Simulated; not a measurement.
## Calculated with an electronic-structure code: RhO2, settings compared

Run with:

```bash
dft run input.yaml --threads 1 --pin off --max-ram 2560MiB --backend cpu --events-out ev --progress --plain --runs-dir out
```

The input file (plane waves):

```yaml
crystal:
  lattice:
    - [4.6802766, 0.0, 0.0]
    - [0.0, 4.6802766, 0.0]
    - [0.0, 0.0, 3.07658767]
  atoms:
    - { symbol: Rh, position: [0.0, 0.0, 0.0] }
    - { symbol: Rh, position: [0.5, 0.5, 0.5] }
    - { symbol: O, position: [0.304, 0.304, 0.0] }
    - { symbol: O, position: [0.696, 0.696, 0.0] }
    - { symbol: O, position: [0.804, 0.196, 0.5] }
    - { symbol: O, position: [0.196, 0.804, 0.5] }
kpoints:
  mp_grid: { grid: [4, 4, 6], shift: [0, 0, 0] }
magnetization:
  spin_polarized: true
scf:
  occupations: { method: gaussian, width: 0.0126 }
hamiltonian:
  pseudopotentials: { kind: paw }
  xc: pbesol
  hubbard:
    projectors: all-electron-ortho-atomic
    sites: [{ species: Rh, l: d, u_eff: 1.56 }]
basis:
  ecutwfc: 420
output:
  forces: true
  stress: true
  eigenvalues: true
  write_density: true
  write_potential: true
  elf: true
  volumetric_format: npy
```

Origin of the cell: a known structure type with other elements, at an estimated volume, so it need not be a known compound.

Output of this run (shortened):

```
Rh: projections on atomic orbitals take those of the free atom [Ar 3d10] 4s2 4p6 4d8 5s1, of charge +0.00 (hamiltonian.pseudopotentials.projection_atoms); the dataset's partial waves leave at […]
O: projections on atomic orbitals take those of the free atom [He] 2s2 2p4, of charge +0.00 (hamiltonian.pseudopotentials.projection_atoms); the dataset's partial waves leave at most 1.9e-8 o […]
band count auto-derived: 38 (N_el = 58.0; filled up to band 29; 35 by the electrons, moments and atoms)
Pseudopotentials: kind: paw
Pseudopotential: Rh, paw, valence charge 17, recommended cutoff 420 eV (normal), Rh.paw
Pseudopotential: O, paw, valence charge 6, recommended cutoff 420 eV (normal), O.paw
Functional definition: PBEsol
  exchange = pbesol_x
  correlation = pbesol_c
Crystal: 6 atoms, lattice volume = 67.393 Å³
Basis set: ecut = 420 eV, 1299 PW (Γ), exchange–correlation on 64×64×48 points (8 copies of the dense FFT grid, shifted against one another)
Bands: 38, of which v1, the nominal top of the filled ones, is band 29 counted from 1 (28 counted from 0)
Symmetry: 16 space group operations
Space group: P42/mnm (ITA 136), of the structure as read, at distance tolerance 4.1e-5 Å
[… 7 lines left out …]
Initial density: superposition of atomic densities (chi_scale 0.1, normalization cell, long waves kept (reshape's long-wave potential 0.00 eV rms))
Functional: x = pbesol(κ = 0.804, μ = 0.123457), c = pbesol(β = 0.046)
SCF iter   1: F=—  HF=-14912.700562 eV  Δρ=5.72e-2  dr2=2.45e0  dr2_m=0.00e0  M=0.000 μB ∫|m|=0.000 μB
SCF iter   2: F=—  HF=-14909.631126 eV  Δρ=7.48e-2  dr2=2.63e-1  dr2_m=3.02e0  M=4.233 μB ∫|m|=4.233 μB  defer=56
SCF iter   3: F=—  HF=-14912.085513 eV  Δρ=5.58e-2  dr2=5.79e-1  dr2_m=7.91e-1  M=1.887 μB ∫|m|=1.976 μB  defer=144
SCF iter   4: F=—  HF=-14912.621297 eV  Δρ=4.19e-2  dr2=3.59e-1  dr2_m=4.50e-1  M=1.783 μB ∫|m|=1.866 μB  defer=181
SCF iter   5: F=—  HF=-14913.195192 eV  Δρ=7.53e-3  dr2=6.42e-2  dr2_m=8.19e-3  M=1.441 μB ∫|m|=1.497 μB  defer=181
[… 7 lines left out …]
SCF iter  13: F=—  HF=-14913.211477 eV  Δρ=7.06e-5  dr2=8.36e-6  dr2_m=1.10e-6  M=1.016 μB ∫|m|=1.049 μB  defer=186
SCF iter  14: F=—  HF=-14913.211478 eV  Δρ=5.62e-5  dr2=5.47e-7  dr2_m=1.55e-6  M=1.017 μB ∫|m|=1.051 μB  defer=186
SCF iter  15: F=—  HF=-14913.211479 eV  Δρ=4.87e-5  dr2=2.59e-8  dr2_m=1.31e-6  M=1.017 μB ∫|m|=1.051 μB
SCF iter  16: F=—  HF=-14913.211480 eV  Δρ=1.36e-5  dr2=2.72e-9  dr2_m=1.02e-7  M=1.017 μB ∫|m|=1.050 μB
SCF iter  17: F=-14913.211480 eV  HF=-14913.211480 eV  Δρ=5.53e-7  dr2=2.15e-10  dr2_m=1.23e-10  M=1.017 μB ∫|m|=1.050 μB
SCF 1 converged in 17 iterations: F = -14913.211480 eV  dr2 = 2.15e-10
SCF converged after 17 iterations
Magnetization: 1.0165 μB (29.5083 up, 28.4917 down)
Absolute magnetization: 1.0368 μB (∫|ρ↑−ρ↓|, with the PAW one-centre terms)
Spin contamination: 0.0012 ħ² per cell (⟨S²⟩ above its minimum at these occupations)
Per-site moments (μB) at R_I (Å): [(0.206891, 0.830011), (0.206891, 0.830011), (0.119820, 0.830011), (0.119820, 0.830011), (0.119820, 0.830011), (0.119820, 0.830011)]
Free energy (F): -14913.211480 eV
Harris-Foulkes:  -14913.211480 eV  (|F-HF|=1.20e-10)
Internal energy: -14913.211391 eV  (E = F + TS)
E sigma→0 (E₀):  -14913.211435 eV
Entropy (-TS):   -0.000089 eV (-0.015 meV/atom)
Fermi energy:    10.734615 eV
--- Per-component energies (eV) ---
  E_band       = -530.515550
  E_kinetic    = 1823.397882
  E_local      = -5733.175206  (includes V_loc(G=0)·N_el)
  E_nonlocal   = 902.371153
  E_hartree    = 2040.273397
  E_xc         = -723.605701
  E_vxc        = -917.956979  (∫ρ·V_xc dr)
  E_hubbard    = 2.285456  (on-site DFT+U / exact-exchange correction)
  E_vhub       = -6.861000  (the Hubbard potential's part of the band-sum identity)
  E_paw        = -7652.132554  (= ΣΔE_a)
  E_vpaw       = -678.850697  (= ΣTr[D̂ρ^β])
  E_aug_tail   = 0.011921  (compensation charges beyond the density's cutoff)
  E_ewald      = -5573.331290
  E_core_change = 0.693551  (= ΣΔE_core)
[… 6 lines left out …]
  atom   3  O      0.176142     0.176142     0.000000
  atom   4  O     -0.176142    -0.176142     0.000000
  atom   5  O      0.176142    -0.176142     0.000000
  atom   6  O     -0.176142     0.176142     0.000000
  max |Σ_I F_I| component: 5.55e-17 eV/Å
--- Stress (GPa, compression-positive) ---
      -19.854387       0.000000       0.000000
        0.000000     -19.854387       0.000000
        0.000000       0.000000     -14.349456
  P = ⅓ Tr σ = -18.0194 GPa (-180.194 kbar)
Occupation matrices written to <dir>
```

The same input was run again with these changes:

1. `scf.eigensolver.kind` default → davidson
2. `scf.occupations.method` gaussian → fermi_dirac; `scf.occupations.width` 0.0126 → 0.01
3. `scf.eigensolver.kind` default → davidson; `basis.precision` default → f64
4. `kpoints.mp_grid.shift` [0, 0, 0] → [0.5, 0.5, 0.5]; `kpoints.mp_grid.grid` [4, 4, 6] → [1, 1, 2]

```
 run        end  SCF iterations  P (GPa)  max force component (eV/Å)  moment (μB)  ΔE(σ→0) (meV/atom)
base  converged              17   -18.02                       0.176         1.02                   0
   1  converged              18   -18.02                       0.176         1.02                0.00
   2  converged              18   -18.15                       0.140         0.87               -0.03
   3  converged              18   -18.02                       0.176         1.02                0.00
   4  converged              11   -16.88                       0.939         2.00              -55.28
```

Energies are compared only where functional, datasets, charge and starting cell are the same.

Not properties of the system: run 4 (too coarse or loose: `kpoints.mp_grid.grid` = [1, 1, 2]).

Caveats of the base run: one start, so the magnetic state may not be the lowest; spin is on but no moment was typed; the k mesh is coarse if the cell is a metal.

The base run took 15 s on 1 thread of Intel(R) Xeon(R) Platinum 8488C (Sapphire Rapids), with other jobs on the host, peak memory 0.48 GiB, from the program's own first density.
